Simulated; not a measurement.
All numbers below come from an electronic-structure code, DFT PBE, scalar-relativistic, plane waves, PAW. Settings: cutoff 420 eV, Γ-centred meshes spaced at most about 0.3 Å⁻¹, and about 0.25 Å⁻¹ or finer for metals (2π included), Gaussian smearing. No spin polarisation.

All energies are static (0 K, no zero-point motion).

Two relaxed structures of ScSb2P3:

A.

```cif
data_structure
_symmetry_space_group_name_H-M 'Cmmm'
_symmetry_Int_Tables_number 65
_cell_length_a 8.3685
_cell_length_b 8.8555
_cell_length_c 3.6137
_cell_angle_alpha 90.000
_cell_angle_beta 90.000
_cell_angle_gamma 90.000
_cell_volume 267.80
loop_
_atom_site_label
_atom_site_type_symbol
_atom_site_symmetry_multiplicity
_atom_site_Wyckoff_symbol
_atom_site_fract_x
_atom_site_fract_y
_atom_site_fract_z
_atom_site_occupancy
Sc1 Sc 2 b 0.50000 0.00000 0.00000 1
Sb1 Sb 4 f 0.25000 0.75000 0.50000 1
P1 P 4 g 0.19238 0.00000 0.00000 1
P2 P 2 d 0.00000 0.00000 0.50000 1
```

B.

```cif
data_structure
_symmetry_space_group_name_H-M 'P4/mmm'
_symmetry_Int_Tables_number 123
_cell_length_a 3.5064
_cell_length_b 3.5064
_cell_length_c 10.9708
_cell_angle_alpha 90.000
_cell_angle_beta 90.000
_cell_angle_gamma 90.000
_cell_volume 134.88
loop_
_atom_site_label
_atom_site_type_symbol
_atom_site_symmetry_multiplicity
_atom_site_Wyckoff_symbol
_atom_site_fract_x
_atom_site_fract_y
_atom_site_fract_z
_atom_site_occupancy
Sc1 Sc 1 a 0.00000 0.00000 0.00000 1
Sb1 Sb 2 h 0.50000 0.50000 0.24933 1
P1 P 2 e 0.00000 0.50000 0.50000 1
P2 P 1 c 0.50000 0.50000 0.00000 1
```

**Question.** Which form is favoured at zero pressure, and by what margin per atom?

**Answer.** B is lower, by 188 meV/atom. A has space group Cmmm (No. 65), 22.3 Å³/atom and no gap on its mesh; B has space group P4/mmm (No. 123), 22.5 Å³/atom and no gap. Counting P atoms around Sb and Sc (those within 1.25 times the shortest such distance or 1.15 times the sum of covalent radii; a plus sign parts nearer from farther groups), A has Sc 2, Sb 6 and B has Sc 4, Sb 1+4. A holds P–P chains (shortest 2.42 Å); in B the shortest P–P distance is 2.48 Å, near bonding range too. In A, Sc is surrounded by 2 P at 2.57 Å; around Sb lie 6 P at 2.90–3.05 Å; P on a site of symmetry 2mm is surrounded by 2 P at 2.42 Å, 1 Sc at 2.57 Å and 4 Sb at 2.90 Å; 1 more site not described. In B, Sc is surrounded by 4 P at 2.48 Å; Sb is surrounded by 1 P at 2.74 Å and 4 P at 3.26 Å; P on a site of symmetry mmm is surrounded by 4 P at 2.48 Å; 1 more site not described. Both come from invented guesses.

These runs have no spin–orbit coupling, which can matter for Sb. Cells relaxed within their symmetry can be saddle points.
